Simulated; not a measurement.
Theory: DFT PBE, scalar-relativistic, plane waves, PAW. All cells share a 420 eV cutoff and Γ-centred k meshes spaced at most about 0.3 Å⁻¹ (about 0.25 or finer for metals, 2π included). No spin polarisation.

All energies are static (0 K, no zero-point motion).

Two relaxed structures of Cd2Se3:

A.

```xyz
5
Lattice="4.1389 0.0000 0.0000 0.0000 4.1389 0.0000 0.0000 0.0000 10.0300" Properties=species:S:1:pos:R:3 pbc="T T T"
Cd    0.0000    0.0000    5.0150
Cd    2.0694    2.0694    5.0150
Se    0.0000    0.0000    0.0000
Se    0.0000    0.0000    2.3832
Se    0.0000    0.0000    7.6468
```

B.

```xyz
5
Lattice="5.2334 0.0000 0.0000 0.0000 5.2334 0.0000 0.0000 0.0000 5.2334" Properties=species:S:1:pos:R:3 pbc="T T T"
Cd    2.6167    2.6167    2.6167
Cd    0.0000    0.0000    0.0000
Se    2.6167    0.0000    0.0000
Se    0.0000    2.6167    0.0000
Se    0.0000    0.0000    2.6167
```

**Question.** Which is lower in energy, and by how much?

**Answer.** A is lower, by 86 meV/atom. A has space group P4/mmm (No. 123), 34.4 Å³/atom and no gap on its mesh; B has space group Pm-3m (No. 221), 28.7 Å³/atom and no gap. Counting Se atoms around Cd (those within 1.25 times the shortest such distance or 1.15 times the sum of covalent radii; the shortest distance is added where it is long for a bond; a slash parts the counts of unlike sites), A has Cd 2/8 from 3.9 Å and B has Cd 6/12 from 3.7 Å. A holds Se–Se units of three or more atoms (shortest 2.38 Å); in B the shortest Se–Se distance is 3.70 Å. The lower one is the more open, so pressure narrows the difference. Even the lower one lies +0.36 eV/atom against the reference forms of the elements (uncorrected), so neither is stable at this level. Both come from invented guesses. The lowest form computed isn't among them: it has space group P-3m1 (No. 164), 24.3 Å³/atom and lies 0.53 eV/atom below the best shown.

Cells relaxed within their symmetry can be saddle points. Some candidate types were left out of the draw beforehand, so a known form may be missing.
